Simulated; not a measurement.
All numbers below come from DFT PBE, scalar-relativistic, plane waves, PAW. Cutoff 420 eV, Γ-centred meshes of about 0.25 Å⁻¹ or finer for metals and 0.3 Å⁻¹ for insulators (2π included), Gaussian smearing. Collinear spin where magnetic atoms keep a moment.

Relaxed structures of MnB₃C₃, with energies over the first row. Coordination counts C atoms around B and Mn (those within 1.25 times the shortest such distance or 1.15 times the sum of covalent radii).

```
#   form                      sites  V (Å³/atom)  coordination  ΔE (meV/atom)                             moments
1  P-62m          Mn 1a; B 3g; C 3g          8.3     Mn 6, B 3              0  ferromagnetic moments up to 1.6 μB
2  P-6m2  Mn 1a; B 1f, 2h; C 1d, 2i         10.8     Mn 6, B 3            198  ferromagnetic moments up to 2.7 μB
```

A further structure, relaxed alike (ferromagnetic moments up to 1.6 μB):

```cif
data_structure
_symmetry_space_group_name_H-M 'P 1'
_symmetry_Int_Tables_number 1
_cell_length_a 4.7034
_cell_length_b 4.7034
_cell_length_c 6.0723
_cell_angle_alpha 90.000
_cell_angle_beta 90.000
_cell_angle_gamma 120.000
_cell_volume 116.34
loop_
_atom_site_label
_atom_site_type_symbol
_atom_site_fract_x
_atom_site_fract_y
_atom_site_fract_z
_atom_site_occupancy
Mn1 Mn 0.00000 0.00000 0.50000 1
Mn2 Mn 0.00000 0.00000 0.00000 1
B1 B 0.65764 0.00000 0.75000 1
B2 B 0.00000 0.65764 0.75000 1
B3 B 0.34236 0.34236 0.75000 1
B4 B 0.65764 0.65764 0.25000 1
B5 B 0.34236 0.00000 0.25000 1
B6 B 0.00000 0.34236 0.25000 1
C1 C 0.67664 0.67664 0.75000 1
C2 C 0.32336 0.00000 0.75000 1
C3 C 0.00000 0.32336 0.75000 1
C4 C 0.00000 0.67664 0.25000 1
C5 C 0.32336 0.32336 0.25000 1
C6 C 0.67664 0.00000 0.25000 1
```

Question: Place it among the others.

Answer: It is the lowest, 14 meV/atom below row 1, with space group P6_3/mcm (No. 193) and 8.3 Å³/atom. The shortest distance is 1.57 Å (B–C) in this cell and 1.57 Å (B–C) in row 1. Mn has 6 C at 2.15 Å and 6 B at 2.21 Å; B has 3 C at 1.57 Å and 2 Mn at 2.21 Å; C has 3 B at 1.57 Å and 2 Mn at 2.15 Å.

The k mesh leaves some 4 meV/atom of noise in the energy of each metallic cell. Weakly bound directions are ill-defined at this level, which has no dispersion term (P-6m2), and this can change margins and order among such cells. Another magnetic order may lie lower. Cells relaxed within their symmetry can be saddle points. Some types were kept out of the candidates beforehand, so the set may lack a known form.

Time and hardware: 3 of the runs behind this (PBE cell relaxation; inputs of 7 to 14 atoms) needed 55 s to 4.6 min of wall time each, on one thread of Arm Neoverse V2. Launch command: `dft run input.yaml --threads 1 --pin off --max-ram 2560MiB --backend cpu --events-out ev --progress --plain --runs-dir out`. The hosts were shared with other jobs. The program was a development build.
